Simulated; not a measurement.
# Sn started on an Al site in zincblende AlAs, 64 atoms, charge −1

All numbers come from an electronic-structure code (PAW, plane waves, no spin–orbit coupling) at the single k point (¼, ¼, ¼) without its symmetry partners. The atoms were relaxed with PBEsol in a fixed cell; other functionals are single points on those atoms unless said otherwise. The valence top and gap of the host come from its small cell on a dense mesh, with the band extrema sought between the mesh points, lined up by the mean potential, PBEsol gap 1.34 eV, HSE06 gap 2.09 eV. The charge correction uses an assumed dielectric constant of 10.1.

Relaxed structure:

```
Al Sn As
1.0
    11.34820    0.00000    0.00000
     0.00000   11.34820    0.00000
     0.00000    0.00000   11.34820
Al Sn As
31 1 32
Cartesian
  0.0242 0.0248 0.0233
  11.3063 11.3071 5.6809
  11.3064 5.6824 11.3054
  0.0239 5.6973 5.6958
  5.6818 11.3070 11.3054
  5.6967 0.0243 5.6958
  5.6967 5.6974 0.0228
  2.8760 2.8768 0.0336
  2.8407 2.8414 5.7379
  2.8352 8.5350 0.0177
  2.8092 8.6225 5.7132
  8.5344 2.8360 0.0178
  8.6219 2.8099 5.7132
  8.5219 8.5226 11.3309
  8.4298 8.4304 5.7021
  2.8762 0.0350 2.8753
  2.8353 0.0191 8.5336
  2.8408 5.7394 2.8398
  2.8093 5.7146 8.6209
  8.5344 0.0192 2.8344
  8.5219 11.3325 8.5211
  8.6218 5.7147 2.8084
  8.4297 5.7035 8.4289
  0.0344 2.8768 2.8751
  0.0187 2.8360 8.5335
  0.0186 8.5351 2.8344
  11.3318 8.5227 8.5210
  5.7387 2.8415 2.8399
  5.7141 2.8099 8.6210
  5.7142 8.6227 2.8081
  5.7030 8.4306 8.4289
  5.2131 5.2136 5.2118
  1.4503 1.4508 1.4494
  1.3836 1.3841 7.0946
  1.3835 7.0960 1.3827
  1.4495 7.1229 7.1215
  7.0954 1.3842 1.3827
  7.1223 1.4501 7.1214
  7.1223 7.1229 1.4485
  6.9081 6.9089 6.9074
  4.2960 4.2967 1.4679
  4.1225 4.1230 7.3905
  4.2586 9.9755 1.4085
  4.2833 9.9676 7.1310
  9.9748 4.2594 1.4087
  9.9671 4.2840 7.1310
  9.9408 9.9416 1.4141
  9.8830 9.8837 7.0870
  4.2960 1.4694 4.2952
  4.2586 1.4103 9.9740
  4.1225 7.3926 4.1212
  4.2833 7.1326 9.9660
  9.9748 1.4103 4.2578
  9.9409 1.4157 9.9401
  9.9670 7.1325 4.2823
  9.8830 7.0886 9.8820
  1.4687 4.2967 4.2950
  1.4096 4.2593 9.9739
  1.4095 9.9754 4.2579
  1.4149 9.9415 9.9400
  7.3917 4.1230 4.1216
  7.1318 4.2839 9.9661
  7.1320 9.9676 4.2824
  7.0879 9.8837 9.8820
```

Chemical potentials μ are those of reference phases of the elements at zero temperature by the same functional (the usual solids, diamond for C, grey Sn, and the molecules H2, N2, O2, F2, Cl2, Br2 and S8).

| functional | E(defect) − E(host) − Σ nμ + q·E_VBM (eV) | monopole (eV) | alignment (eV) | formation energy at E_F = VBM (eV) | moment (μB) | wall time, shared host |
| --- | --- | --- | --- | --- | --- | --- |
| PBEsol | 3.21 | 0.18 | -0.15 | 3.24 | 0 (no spin) | 12 s on NVIDIA GB300 (relaxation) |

Estimate the formation energy and moment that HSE06 gives on these atoms.

4.38 eV at E_F = VBM (4.34 eV before the monopole term 0.18 eV and the alignment -0.14 eV), moment 0 (no spin).

How does the monopole term follow by hand for this cubic cell?

q²·α·e²/(4πε₀)/(2εL) with the Madelung constant α = 2.837 and e²/4πε₀ = 14.40 eV·Å: 1 × 2.837 × 14.40 / (2 × 10.1 × 11.348) = 0.18 eV.

HSE06 one-electron levels near the gap (the ten most localised at most), from the host's valence top, not corrected for the charge's images:

| level (eV) | spin | filling | atoms sharing it | element of the atom with most weight |
| --- | --- | --- | --- | --- |
| -0.20 | both | 2.00 | 50.2 | spread |
| -0.20 | both | 2.00 | 50.2 | spread |
| 1.34 | both | 2.00 | 12.0 | Sn |

All elements are taken at their own reference at once; growth conditions shift these energies, within the limits that competing phases set.

One k point and a cell of this size can leave errors of several tenths of an eV in such numbers.
